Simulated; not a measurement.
**Ti2CS: a trial structure relaxed**

Aim: relax Ti2CS from this start, LaMg2Ni type (Cmcm, No. 63), and see where it ends.

Method: DFT PBE, scalar-relativistic, plane waves, PAW.

## Step 1: The system as given

The structure is orthorhombic, space group Cmcm (No. 63). The conventional cell has a = 3.526 Å, b = 8.595 Å, c = 6.974 Å, α = 90.00°, β = 90.00°, γ = 90.00°. Ti (site symmetry m) has 3 S at 2.31 to 2.36 Å and 4 Ti at 2.53 to 2.76 Å and 5 C at 2.81 to 2.89 Å as nearest neighbours. Around C (site symmetry m2m) lie 3 S at 2.46 to 2.55 Å and 10 Ti at 2.81 to 2.89 Å. Around S (site symmetry m2m) lie 6 Ti at 2.31 to 2.36 Å.

Coordinates:

```cif
data_structure
_symmetry_space_group_name_H-M 'P 1'
_symmetry_Int_Tables_number 1
_cell_length_a 4.6451
_cell_length_b 4.6451
_cell_length_c 6.9742
_cell_angle_alpha 90.000
_cell_angle_beta 90.000
_cell_angle_gamma 135.390
_cell_volume 105.68
loop_
_atom_site_label
_atom_site_type_symbol
_atom_site_fract_x
_atom_site_fract_y
_atom_site_fract_z
_atom_site_occupancy
Ti1 Ti 0.84570 0.15430 0.55520 1
Ti2 Ti 0.15430 0.84570 0.05520 1
Ti3 Ti 0.15430 0.84570 0.44480 1
Ti4 Ti 0.84570 0.15430 0.94480 1
C1 C 0.55971 0.44029 0.75000 1
C2 C 0.44029 0.55971 0.25000 1
S1 S 0.27339 0.72661 0.75000 1
S2 S 0.72661 0.27339 0.25000 1
```

## Step 2: A first look at the start

Input file input.yaml:

```yaml
crystal:
  lattice:
    - [1.7629930911, -4.2975720007, 0.0]
    - [1.7629930911, 4.2975720007, 0.0]
    - [0.0, 0.0, 6.9742214744]
  atoms:
    - { symbol: Ti, position: [0.8457, 0.1543, 0.5552], spin: 1.0 }
    - { symbol: Ti, position: [0.1543, 0.8457, 0.0552], spin: 1.0 }
    - { symbol: Ti, position: [0.1543, 0.8457, 0.4448], spin: 1.0 }
    - { symbol: Ti, position: [0.8457, 0.1543, 0.9448], spin: 1.0 }
    - { symbol: C, position: [0.55971, 0.44029, 0.75] }
    - { symbol: C, position: [0.44029, 0.55971, 0.25] }
    - { symbol: S, position: [0.27339, 0.72661, 0.75] }
    - { symbol: S, position: [0.72661, 0.27339, 0.25] }
basis:
  ecutwfc: 420
kpoints:
  mp_grid: { grid: [6, 6, 4] }
hamiltonian:
  xc: pbe
scf:
  occupations: { method: gaussian, width: 0.1 }
  lower_state_search: "off"
output:
  forces: true
  stress: true
  eigenvalues: true
  populations: true
magnetization:
  spin_polarized: true
```

Run with:

```console
> dft run input.yaml --threads 1 --pin off --max-ram 2560MiB --backend cpu --events-out ev --progress --plain --runs-dir out
```

What it wrote, shortened:

```text
Warning: RAYON_NUM_THREADS=1 ignored (pool sized by the plan → 1); use --threads N
[...]
Pseudopotentials: kind: paw
Pseudopotential: Ti, paw, valence charge 12, recommended cutoff 420 eV (normal), Ti.paw
Pseudopotential: C, paw, valence charge 4, recommended cutoff 420 eV (normal), C.paw
Pseudopotential: S, paw, valence charge 6, recommended cutoff 420 eV (normal), S.paw
Functional definition: PBE
[...]
Crystal: 8 atoms, lattice volume = 105.682 Å³
Basis set: ecut = 420 eV, 2053 PW (Γ), exchange–correlation on 64×64×96 points (8 copies of the dense FFT grid, shifted against one another)
Bands: 44, of which v1, the nominal top of the filled ones, is band 34 counted from 1 (33 counted from 0)
Symmetry: 8 space group operations
Space group: Cmcm (ITA 63), of the structure as read, at distance tolerance 4.7e-5 Å
[...]
WARN: the starting moments were not kept: the SCF closed with an absolute magnetisation of 3.0e-5 μB, where they sum to 4 μB in size (4 sites). That is at most 0.1 of that sum. Measured as dr2_m measures the in/out step, that magnetisation stands 8.3e-11 eV from none, at or under the [...]
  atom   3  Ti     0.00000000     3.11315514     0.56499448
  atom   4  Ti    -0.00000000    -3.11315514     0.56499448
  atom   5  C      0.00000000     0.23970055     0.00000000
  atom   6  C     -0.00000000    -0.23970055     0.00000000
  atom   7  S     -0.00000000    -0.17676043     0.00000000
  atom   8  S      0.00000000     0.17676043     0.00000000
[...]
--- Stress (GPa, compression-positive) ---
       12.598868      -0.000000      -0.000000
       -0.000000      18.678342       0.000000
       -0.000000       0.000000       4.199800
  P = ⅓ Tr σ = 11.8257 GPa (118.257 kbar)
--- Band table (eV; the first three rows and the last of 78) ---
[...]
--- Löwdin populations: 8 sites ---
  site symbol       q [e]    m [muB]
     0     Ti     11.5575     0.0000
     1     Ti     11.5575     0.0000
     2     Ti     11.5575     0.0000
     3     Ti     11.5575     0.0000
     4      C      4.7790     0.0000
     5      C      4.7790     0.0000
     6      S      5.7960     0.0000
     7      S      5.7960     0.0000
  spilling = 0.009115 (of n_electrons = 68.000000)
```

It took 57 s on 1 thread of Arm Neoverse V1, shared host; peak memory 0.55 GiB.

By site:

| atom | Löwdin electrons |
| --- | --- |
| Ti1 | 11.56 |
| Ti2 | 11.56 |
| Ti3 | 11.56 |
| Ti4 | 11.56 |
| C5 | 4.78 |
| C6 | 4.78 |
| S7 | 5.80 |
| S8 | 5.80 |

The Löwdin counts miss 0.62 of the 68 electrons, which the atomic orbitals do not span, so they are no charges.

The probe gives pressure 11.8 GPa, largest force 3.16 eV/Å, gap on this mesh none (metal). Stress or forces are large, so a loose relaxation on a coarse mesh comes first.

## Step 3: Rough relaxation on the coarse mesh

Input file input.yaml:

```yaml
crystal:
  lattice:
    - [1.7629930911, -4.2975720007, 0.0]
    - [1.7629930911, 4.2975720007, 0.0]
    - [0.0, 0.0, 6.9742214744]
  atoms:
    - { symbol: Ti, position: [0.8457, 0.1543, 0.5552] }
    - { symbol: Ti, position: [0.1543, 0.8457, 0.0552] }
    - { symbol: Ti, position: [0.1543, 0.8457, 0.4448] }
    - { symbol: Ti, position: [0.8457, 0.1543, 0.9448] }
    - { symbol: C, position: [0.55971, 0.44029, 0.75] }
    - { symbol: C, position: [0.44029, 0.55971, 0.25] }
    - { symbol: S, position: [0.27339, 0.72661, 0.75] }
    - { symbol: S, position: [0.72661, 0.27339, 0.25] }
basis:
  ecutwfc: 420
kpoints:
  mp_grid: { grid: [6, 6, 4] }
hamiltonian:
  xc: pbe
scf:
  occupations: { method: gaussian, width: 0.1 }
  lower_state_search: "off"
output:
  forces: true
  stress: true
  eigenvalues: true
relax:
  adjacent_minimum: "off"
  f_tol: 0.04
  max_steps: 70
  cell: { stress_tol: 0.4 }
```

Run with:

```console
> dft run input.yaml --threads 1 --pin off --max-ram 2560MiB --backend cpu --events-out ev --progress --plain --runs-dir out
```

What it wrote:

```text
Warning: RAYON_NUM_THREADS=1 ignored (pool sized by the plan → 1); use --threads N
Engine: dft, aarch64-unknown-linux-gnu
Pseudopotentials: kind: paw
Pseudopotential: Ti, paw, valence charge 12, recommended cutoff 420 eV (normal), Ti.paw
Pseudopotential: C, paw, valence charge 4, recommended cutoff 420 eV (normal), C.paw
Pseudopotential: S, paw, valence charge 6, recommended cutoff 420 eV (normal), S.paw
Functional definition: PBE
  parameter kappa = 0.804
  parameter beta = 0.06672455060314922
  exchange = pbe_x(kappa = kappa, mu = beta*pi^2/3)
  correlation = pbe_c(beta = beta)
Crystal: 8 atoms, lattice volume = 105.682 Å³
Basis set: ecut = 420 eV, 2053 PW (Γ), exchange–correlation on 64×64×96 points (8 copies of the dense FFT grid, shifted against one another)
Bands: 42, of which v1, the nominal top of the filled ones, is band 34 counted from 1 (33 counted from 0)
Symmetry: 8 space group operations
Space group: Cmcm (ITA 63), of the structure as read, at distance tolerance 4.7e-5 Å
k-points: 39 of 144
Non-local potential: Ti, projectors of the file, l = 0: 3, l = 1: 2, l = 2: 3, l = 3: 1
Non-local potential: C, projectors of the file, l = 0: 2, l = 1: 2, l = 2: 1
Non-local potential: S, projectors of the file, l = 0: 2, l = 1: 2, l = 2: 2
PAW form: soft (Blöchl's): semilocal exchange-correlation on the pseudo side does not see the compensation charge
PAW one-centre angular grid: Ti, 590 points (default); XC on 64 Gauss nodes
PAW one-centre angular grid: C, 110 points (default); XC on 64 Gauss nodes
PAW one-centre angular grid: S, 110 points (default); XC on 64 Gauss nodes
Initial density: superposition of atomic densities (neutral atoms: chi_scale 0, normalization atom), corrected by the library's trained network
Initial wavefunctions: pseudopotential atomic-orbital guess
Functional: x = pbe(κ = 0.804, μ = 0.2195149727645171), c = pbe(β = 0.06672455060314922)
SCF iter   1: F=—  HF=-12298.825094 eV  |F-HF|=—  |Δ(HF+E_count)|=         —  Δρ=1.26e-2  dr2=3.14e-1  ethr=1.77e-3  ⟨swp⟩=5.0  Hψ=6459  notcnv=0
preconditioner: auto → Kerker (q_TF=auto, 2.535 Å⁻¹)  [metal: Δε(μ)=0.007 eV  Ē_g=6.420 eV  σ=0.100 eV  W_gap=0.04  n_scr=26 (ndim 8)  ℏωp=21.7 eV  f_vac=0.000  D(μ)=6.36/eV (n_scr^D=58)]
SCF iter   2: F=—  HF=-12298.789771 eV  |F-HF|=—  |Δ(HF+E_count)|=   3.53e-2  Δρ=5.30e-3  dr2=5.37e-2  ethr=4.62e-4  ⟨swp⟩=1.0  Hψ=1950  notcnv=0  defer=3
SCF iter   3: F=—  HF=-12298.783547 eV  |F-HF|=—  |Δ(HF+E_count)|=   6.22e-3  Δρ=1.26e-3  dr2=2.25e-3  ethr=7.90e-5  ⟨swp⟩=2.0  Hψ=1919  notcnv=0  defer=3
SCF iter   4: F=—  HF=-12298.783136 eV  |F-HF|=—  |Δ(HF+E_count)|=   4.12e-4  Δρ=3.31e-4  dr2=1.47e-4  ethr=3.30e-6  ⟨swp⟩=2.0  Hψ=2192  notcnv=0  defer=3
SCF iter   5: F=—  HF=-12298.783114 eV  |F-HF|=—  |Δ(HF+E_count)|=   2.19e-5  Δρ=9.42e-5  dr2=1.03e-5  ethr=2.16e-7  ⟨swp⟩=2.1  Hψ=2222  notcnv=0  defer=3
SCF iter   6: F=—  HF=-12298.783088 eV  |F-HF|=—  |Δ(HF+E_count)|=   2.57e-5  Δρ=2.49e-5  dr2=6.15e-7  ethr=1.51e-8  ⟨swp⟩=2.0  Hψ=2166  notcnv=0  defer=8
SCF iter   7: F=-12298.783088 eV  HF=-12298.783088 eV  |F-HF|=5.75e-9  |Δ(HF+E_count)|=   6.59e-8  Δρ=6.64e-6  dr2=4.25e-8  ethr=1.47e-10  ⟨swp⟩=9.8  Hψ=6473  notcnv=0
SCF 1 converged in 7 iterations: F = -12298.783088 eV  dr2 = 4.25e-8
relax step   1: F+E_penalty+E_count = -12298.78308840 eV  Δ(F+E_penalty+E_count) = +0.000e0 eV  max|allowed force component| = 3.113e0 eV/Å  Δτ_max = 0.0000 Å  P = +11.826 GPa  Ω = 105.682 Å³  (7 SCF iters, dr2 threshold 1.00e-7 eV, accepted)
[... from here on, the SCF cycles and remarks between the steps are left out ...]
relax step   2: F+E_penalty+E_count = -12300.99124214 eV  Δ(F+E_penalty+E_count) = -2.208e0 eV  max|allowed force component| = 1.726e0 eV/Å  Δτ_max = 0.1595 Å  P = +2.050 GPa  Ω = 107.596 Å³  energy of the carried Pulay correction = -1.275e-3 eV  (7 SCF iters, dr2 threshold 8.00e-7 eV, accepted)
relax step   3: F+E_penalty+E_count = -12302.93633078 eV  Δ(F+E_penalty+E_count) = -1.945e0 eV  max|allowed force component| = 1.728e0 eV/Å  Δτ_max = 0.1416 Å  P = -3.421 GPa  Ω = 107.851 Å³  energy of the carried Pulay correction = -1.443e-3 eV  (7 SCF iters, dr2 threshold 8.00e-7 eV, accepted)
relax step   4: F+E_penalty+E_count = -12304.66426671 eV  Δ(F+E_penalty+E_count) = -1.728e0 eV  max|allowed force component| = 1.456e0 eV/Å  Δτ_max = 0.1151 Å  P = -5.043 GPa  Ω = 106.451 Å³  energy of the carried Pulay correction = -5.148e-4 eV  (7 SCF iters, dr2 threshold 8.00e-7 eV, accepted)
relax step   5: F+E_penalty+E_count = -12306.31355113 eV  Δ(F+E_penalty+E_count) = -1.649e0 eV  max|allowed force component| = 1.058e0 eV/Å  Δτ_max = 0.0942 Å  P = -3.103 GPa  Ω = 103.114 Å³  energy of the carried Pulay correction = +1.746e-3 eV  (7 SCF iters, dr2 threshold 8.00e-7 eV, accepted)
relax step   6: F+E_penalty+E_count = -12307.43445132 eV  Δ(F+E_penalty+E_count) = -1.121e0 eV  max|allowed force component| = 8.906e-1 eV/Å  Δτ_max = 0.0850 Å  P = +3.555 GPa  Ω = 98.359 Å³  energy of the carried Pulay correction = +5.097e-3 eV  (7 SCF iters, dr2 threshold 8.00e-7 eV, accepted)
relax step   7: F+E_penalty+E_count = -12307.83864858 eV  Δ(F+E_penalty+E_count) = -4.042e-1 eV  max|allowed force component| = 4.940e-1 eV/Å  Δτ_max = 0.0428 Å  P = +0.388 GPa  Ω = 99.277 Å³  energy of the carried Pulay correction = +4.438e-3 eV  (7 SCF iters, dr2 threshold 8.00e-7 eV, accepted)
relax step   8: F+E_penalty+E_count = -12307.92071726 eV  Δ(F+E_penalty+E_count) = -8.207e-2 eV  max|allowed force component| = 4.578e-1 eV/Å  Δτ_max = 0.0417 Å  P = +3.120 GPa  Ω = 98.001 Å³  energy of the carried Pulay correction = +5.355e-3 eV  (7 SCF iters, dr2 threshold 8.00e-7 eV, accepted)
relax step   9: F+E_penalty+E_count = -12307.99244326 eV  Δ(F+E_penalty+E_count) = -7.173e-2 eV  max|allowed force component| = 2.676e-1 eV/Å  Δτ_max = 0.0406 Å  P = +0.133 GPa  Ω = 100.121 Å³  energy of the carried Pulay correction = +3.837e-3 eV  (7 SCF iters, dr2 threshold 8.00e-7 eV, accepted)
relax step  10: F+E_penalty+E_count = -12308.16451090 eV  Δ(F+E_penalty+E_count) = -1.721e-1 eV  max|allowed force component| = 6.852e-1 eV/Å  Δτ_max = 0.1167 Å  P = -0.943 GPa  Ω = 103.362 Å³  energy of the carried Pulay correction = +1.576e-3 eV  (7 SCF iters, dr2 threshold 8.00e-7 eV, accepted)
relax step  11: F+E_penalty+E_count = -12308.20515121 eV  Δ(F+E_penalty+E_count) = -4.064e-2 eV  max|allowed force component| = 1.453e0 eV/Å  Δτ_max = 0.1980 Å  P = +1.944 GPa  Ω = 107.388 Å³  energy of the carried Pulay correction = -1.137e-3 eV  (7 SCF iters, dr2 threshold 8.00e-7 eV, accepted)
relax step  12: F+E_penalty+E_count = -12307.12702420 eV  Δ(F+E_penalty+E_count) = +1.078e0 eV  max|allowed force component| = 2.028e0 eV/Å  Δτ_max = 0.1153 Å  P = +19.491 GPa  Ω = 98.395 Å³  energy of the carried Pulay correction = +5.071e-3 eV  (8 SCF iters, dr2 threshold 8.00e-7 eV, rejected (line search))
relax step  13: F+E_penalty+E_count = -12308.38301479 eV  Δ(F+E_penalty+E_count) = -1.779e-1 eV  max|allowed force component| = 2.245e-1 eV/Å  Δτ_max = 0.0961 Å  P = +1.394 GPa  Ω = 104.849 Å³  energy of the carried Pulay correction = +5.613e-4 eV  (9 SCF iters, accepted)
relax step  14: F+E_penalty+E_count = -12308.37465802 eV  Δ(F+E_penalty+E_count) = +8.357e-3 eV  max|allowed force component| = 1.648e-1 eV/Å  Δτ_max = 0.0976 Å  P = -2.788 GPa  Ω = 109.307 Å³  energy of the carried Pulay correction = -2.395e-3 eV  (7 SCF iters, dr2 threshold 8.00e-7 eV, rejected (line search))
relax step  15: F+E_penalty+E_count = -12308.41426992 eV  Δ(F+E_penalty+E_count) = -3.126e-2 eV  max|allowed force component| = 1.013e-1 eV/Å  Δτ_max = 0.0479 Å  P = +0.038 GPa  Ω = 106.536 Å³  energy of the carried Pulay correction = -5.716e-4 eV  (8 SCF iters, accepted)
relax step  16: F+E_penalty+E_count = -12308.41425125 eV  Δ(F+E_penalty+E_count) = +1.867e-5 eV  max|allowed force component| = 6.523e-2 eV/Å  Δτ_max = 0.0323 Å  P = +0.395 GPa  Ω = 106.821 Å³  energy of the carried Pulay correction = -7.615e-4 eV  (6 SCF iters, dr2 threshold 6.42e-7 eV, accepted)
relax step  17: F+E_penalty+E_count = -12308.41699890 eV  Δ(F+E_penalty+E_count) = -2.748e-3 eV  max|allowed force component| = 4.349e-3 eV/Å  Δτ_max = 0.0107 Å  P = +0.006 GPa  Ω = 106.891 Å³  energy of the carried Pulay correction = -8.077e-4 eV  (6 SCF iters, dr2 threshold 8.00e-7 eV, accepted)
relax step  18: F+E_penalty+E_count = -12308.87197644 eV  Δ(F+E_penalty+E_count) = -4.550e-1 eV  max|allowed force component| = 3.033e-2 eV/Å  Δτ_max = 0.0000 Å  P = +4.424 GPa  Ω = 106.891 Å³  stress off target by 1.20e1 GPa  SCF on the basis re-selected at this cell (its energy is not comparable with the rows above)  (7 SCF iters)
relax step  19: F+E_penalty+E_count = -12309.01119497 eV  Δ(F+E_penalty+E_count) = -1.392e-1 eV  max|allowed force component| = 6.757e-2 eV/Å  Δτ_max = 0.0173 Å  P = +3.735 GPa  Ω = 107.973 Å³  energy of the carried Pulay correction = -6.510e-4 eV  (6 SCF iters, dr2 threshold 8.00e-7 eV, accepted)
relax step  20: F+E_penalty+E_count = -12309.12788662 eV  Δ(F+E_penalty+E_count) = -1.167e-1 eV  max|allowed force component| = 4.073e-2 eV/Å  Δτ_max = 0.0271 Å  P = +1.043 GPa  Ω = 110.947 Å³  energy of the carried Pulay correction = -2.972e-3 eV  (6 SCF iters, dr2 threshold 8.00e-7 eV, accepted)
relax step  21: F+E_penalty+E_count = -12309.14770660 eV  Δ(F+E_penalty+E_count) = -1.982e-2 eV  max|allowed force component| = 5.281e-2 eV/Å  Δτ_max = 0.0078 Å  P = +0.302 GPa  Ω = 112.415 Å³  energy of the carried Pulay correction = -4.336e-3 eV  (6 SCF iters, dr2 threshold 8.00e-7 eV, accepted)
relax step  22: F+E_penalty+E_count = -12309.14911258 eV  Δ(F+E_penalty+E_count) = -1.406e-3 eV  max|allowed force component| = 6.609e-2 eV/Å  Δτ_max = 0.0248 Å  P = +0.033 GPa  Ω = 113.489 Å³  energy of the carried Pulay correction = -5.487e-3 eV  (7 SCF iters, dr2 threshold 7.84e-7 eV, accepted)
relax step  23: F+E_penalty+E_count = -12309.14805735 eV  Δ(F+E_penalty+E_count) = +1.055e-3 eV  max|allowed force component| = 8.251e-2 eV/Å  Δτ_max = 0.0153 Å  P = -0.144 GPa  Ω = 113.833 Å³  energy of the carried Pulay correction = -5.884e-3 eV  (7 SCF iters, dr2 threshold 2.73e-7 eV, rejected (line search))
relax step  24: F+E_penalty+E_count = -12309.15005401 eV  Δ(F+E_penalty+E_count) = -9.414e-4 eV  max|allowed force component| = 2.964e-3 eV/Å  Δτ_max = 0.0071 Å  P = -0.016 GPa  Ω = 113.644 Å³  energy of the carried Pulay correction = -5.664e-3 eV  (8 SCF iters, accepted)
relax step  25: F+E_penalty+E_count = -12309.15877723 eV  Δ(F+E_penalty+E_count) = -8.723e-3 eV  max|allowed force component| = 2.804e-3 eV/Å  Δτ_max = 0.0000 Å  P = +0.015 GPa  Ω = 113.644 Å³  stress off target by 1.74e-1 GPa  SCF on the basis re-selected at this cell (its energy is not comparable with the rows above)  (6 SCF iters)
basis re-selected at this cell: Δ(F+E_penalty+E_count) = -8.723e-3 eV, ΔP = +0.031 GPa vs the last step (what re-selecting the basis moved, of the pressure what is left beyond the Pulay correction that the steps carried, after the strain that the cell walked since its last selection, with what the two solves' SCF thresholds leave and, on support functions, any second-order correction that the steps lacked; it is no measure of the basis error at this ecutwfc). The dense FFT grid was sized anew with the basis: this SCF ran on 45×45×45 points, the steps before it on 40×40×45, so part of this shift can come from that change (see relax.cell in the input reference). This SCF's stress stands 1.74e-1 GPa from its target on what of the cell is left free (relax.cell.stress_tol is 4.00e-1 GPa) and its largest allowed force component is 2.80e-3 eV/Å (relax.f_tol is 4.00e-2 eV/Å): within both
SCF converged after 6 iterations
Free energy (F): -12309.158777 eV
Harris-Foulkes:  -12309.158777 eV  (|F-HF|=8.55e-11)
Internal energy: -12309.139130 eV  (E = F + TS)
E sigma→0 (E₀):  -12309.148954 eV
Entropy (-TS):   -0.019647 eV (-2.456 meV/atom)
Fermi energy:    12.266292 eV
--- Per-component energies (eV) ---
  E_band       = -612.508022
  E_kinetic    = 1485.779147
  E_local      = -4081.264231  (includes V_loc(G=0)·N_el)
  E_nonlocal   = 141.422498
  E_hartree    = 1667.153608
  E_xc         = -684.346881
  E_vxc        = -787.546000  (∫ρ·V_xc dr)
  E_paw        = -5588.404668  (= ΣΔE_a)
  E_vpaw       = -705.207222  (= ΣTr[D̂ρ^β])
  E_aug_tail   = 0.000506  (compensation charges beyond the density's cutoff)
  E_ewald      = -5249.479109
  E_smearing   = -0.019647  (= −TS)
  E_closure    = -0.000000  (closes the sum)
  Σ components = -12309.158777   (vs F -12309.158777, Δ=0.00e0)
--- Forces (eV/Å), atoms counted from 1 ---
  atom   1  Ti     0.00000000    -0.00068323    -0.00220686
  atom   2  Ti    -0.00000000     0.00068323    -0.00220686
  atom   3  Ti    -0.00000000     0.00068323     0.00220686
  atom   4  Ti     0.00000000    -0.00068323     0.00220686
  atom   5  C      0.00000000    -0.00188623     0.00000000
  atom   6  C     -0.00000000     0.00188623    -0.00000000
  atom   7  S      0.00000000     0.00280408    -0.00000000
  atom   8  S     -0.00000000    -0.00280408     0.00000000
  max |Σ_I F_I| component: 2.43e-17 eV/Å
--- Stress (GPa, compression-positive) ---
       -0.090048       0.000000      -0.000000
        0.000000       0.174476      -0.000000
       -0.000000      -0.000000      -0.039155
  P = ⅓ Tr σ = 0.0151 GPa (0.151 kbar)
--- Band table (eV; the first three rows and the last of 39) ---
  k-point 0: bands = ["-44.8679", "-44.8492", "-44.7947", "-44.7768", "-21.4479", "-21.3882", "-21.3263", "-21.2649", "-21.1656", "-21.1567", "-20.9985", "-20.9961", "-20.9267", "-20.9241", "-20.7930", "-20.7828", "-2.8413", "-1.9577", "2.4320", "2.4347", "5.1842", "6.1886", "6.6910", "7.4308", "8.9957", "9.0966", "9.2259", "9.4199", "10.5484", "10.5626", "10.5958", "10.8208", "11.6520", "11.9910", "12.0958", "12.2215", "13.3760", "13.5527", "13.6155", "13.7392", "14.0842", "14.2067"]
[... 3 lines left out ...]
--- Relaxed structure (23 steps of the walk, 20 accepted, 2 SCFs on fresh bases) ---
  F+E_penalty+E_count = -12309.15877723 eV   max|allowed force component| = 2.804e-3 eV/Å   (the final SCF, on the basis selected at the relaxed cell)
  cell:  # Å, volume = 113.6436 Å³
    - [1.5556467162020815, -6.081026174592206, -8.402925817298815e-33]
    - [1.5556467162020815, 6.081026174592206, 3.67649849964982e-33]
    - [-9.348633032750973e-33, 9.801415829208998e-33, 6.006576250766475]
  atoms:
    - { symbol: Ti, position: [0.8773466218854027, 0.12265337811459726, 0.4673389085508765] }
    - { symbol: Ti, position: [0.12265337811459726, 0.8773466218854027, -0.0326610914491237] }
    - { symbol: Ti, position: [0.12265337811459726, 0.8773466218854027, 0.5326610914491237] }
    - { symbol: Ti, position: [0.8773466218854027, 0.12265337811459726, 1.0326610914491237] }
    - { symbol: C, position: [0.5787652585695602, 0.4212347414304398, 0.75] }
    - { symbol: C, position: [0.4212347414304398, 0.5787652585695602, 0.25] }
    - { symbol: S, position: [0.2953480075735945, 0.7046519924264055, 0.75] }
    - { symbol: S, position: [0.7046519924264055, 0.2953480075735945, 0.25] }
```

It took 5.7 min on 1 thread of Arm Neoverse V1, shared host; peak memory 0.5 GiB.

Step by step:

```csv
step,energy from step 1 (eV/cell),largest force component (eV/Å),pressure (GPa),volume (Å³)
1,0.0000,3.1131,11.83,105.68
2,-2.2082,1.7256,2.05,107.60
3,-4.1532,1.7281,-3.42,107.85
4,-5.8812,1.4557,-5.04,106.45
5,-7.5305,1.0583,-3.10,103.11
6,-8.6514,0.8906,3.56,98.36
7,-9.0556,0.4940,0.39,99.28
8,-9.1376,0.4578,3.12,98.00
9,-9.2094,0.2676,0.13,100.12
10,-9.3814,0.6852,-0.94,103.36
11,-9.4221,1.4529,1.94,107.39
12,-8.3439,2.0280,19.49,98.39
13,-9.5999,0.2245,1.39,104.85
14,-9.5916,0.1648,-2.79,109.31
15,-9.6312,0.1013,0.04,106.54
16,-9.6312,0.0652,0.39,106.82
17,-9.6339,0.0043,0.01,106.89
18,-10.0889,0.0303,4.42,106.89
19,-10.2281,0.0676,3.73,107.97
20,-10.3448,0.0407,1.04,110.95
21,-10.3646,0.0528,0.30,112.41
22,-10.3660,0.0661,0.03,113.49
23,-10.3650,0.0825,-0.14,113.83
24,-10.3670,0.0030,-0.02,113.64
25,-10.3757,0.0028,0.02,113.64
```

Step 1 is the start. Steps 18, 25 each repeat the geometry before them on a plane-wave basis chosen anew, so the energy can jump there without any move. Steps 12, 14, 23 were tried and not accepted.

Lengths and angles in the start's conventional setting:

|  | before | after | change |
| --- | --- | --- | --- |
| a (Å) | 3.526 | 3.111 | -11.8 % |
| b (Å) | 8.595 | 12.162 | +41.5 % |
| c (Å) | 6.974 | 6.007 | -13.9 % |
| volume (Å³/atom) | 13.21 | 14.21 | +7.5 % |
| shortest distance (Å) | 2.311 | 2.100 | -9.1 % |
| space group (0.01 Å) | Cmcm | Cmcm | same |

The run keeps the 8 symmetry operations of the start, so it could not have lowered the symmetry.

[end of part 1 of 2]
